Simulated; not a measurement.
Method: DFT PBE, scalar-relativistic, plane waves, PAW. Cutoff 420 eV, Γ-centred meshes of about 0.25 Å⁻¹ or finer for metals and 0.3 Å⁻¹ for insulators (2π included), Gaussian smearing. No spin polarisation.

These relaxed cells of Lu3AlAs4 both derive from the rock-salt structure, more or less distorted, and differ in how Lu and Al are arranged on its sites.

Cell 1.

Space group Cmmm (No. 65). a = 7.917 Å, b = 11.355 Å, c = 3.953 Å, α = 90.00°, β = 90.00°, γ = 90.00°
| atom | site | symmetry | x | y | z |
| --- | --- | --- | --- | --- | --- |
| Lu | 4e | ..2/m | 0.2500 | 0.7500 | 0.0000 |
| Lu | 2c | mmm | 0.5000 | 0.0000 | 0.5000 |
| Al | 2d | mmm | 0.0000 | 0.0000 | 0.5000 |
| As | 4g | 2mm | 0.2300 | 0.0000 | 0.0000 |
| As | 4j | m2m | 0.5000 | 0.2533 | 0.5000 |

Cell 2.

Space group Pmm2 (No. 25). a = 4.000 Å, b = 11.185 Å, c = 4.032 Å, α = 90.00°, β = 90.00°, γ = 90.00°
```
atom  site  symmetry       x       y       z
  Lu    2h       m.. 0.5000  0.7481  0.4770
  Lu    1a       mm2  0.0000  0.0000  0.9866
  Al    1b       mm2  0.0000  0.5000  0.1145
  As    2g       m.. 0.0000  0.2616  0.9775
  As    1d       mm2  0.5000  0.5000  0.5028
  As    1c       mm2  0.5000  0.0000  0.4871
```

Question: Which of the two orders is favoured, and by what margin per atom?

Answer: Cell 2 (Pmm2) is lower; cell 1 (Cmmm) lies 14 meV/atom higher. Cell 2, 22.5 Å³/atom, no gap on its mesh: around Lu on a site of symmetry m lie 6 As at 2.78–2.84 Å; around Lu on a site of symmetry mm2 lie 6 As at 2.84–2.93 Å; Al has 2 As at 2.54 Å, 2 As at 2.72 Å and 2 As at 3.18 Å; As on a site of symmetry m has 1 Al at 2.72 Å and 5 Lu at 2.84–2.93 Å; 2 more sites not described. Cell 1, 22.2 Å³/atom, no gap on its mesh: around Lu on a site of symmetry 2/m lie 6 As at 2.80–2.84 Å; Lu on a site of symmetry mmm has 6 As at 2.88–2.91 Å; around Al lie 6 As at 2.69–2.80 Å; As on a site of symmetry 2mm is surrounded by 2 Al at 2.69 Å and 4 Lu at 2.84–2.91 Å; 1 more site not described.

For metals, differences of a few meV/atom aren't resolved. Cells relaxed within their symmetry can be saddle points. Other orderings may lie lower.

Run times: of two of the runs behind this (PBE cell relaxation; inputs of 8 atoms), the shorter took 3.8 min of wall time and the longer 7.7 min, on 1 to 4 threads of Arm Neoverse V1. Launch command of the longer: `dft run input.yaml --threads 1 --pin off --max-ram 2560MiB --backend cpu --events-out ev --progress --plain --runs-dir out`. The hosts were shared, and the program was a development build.
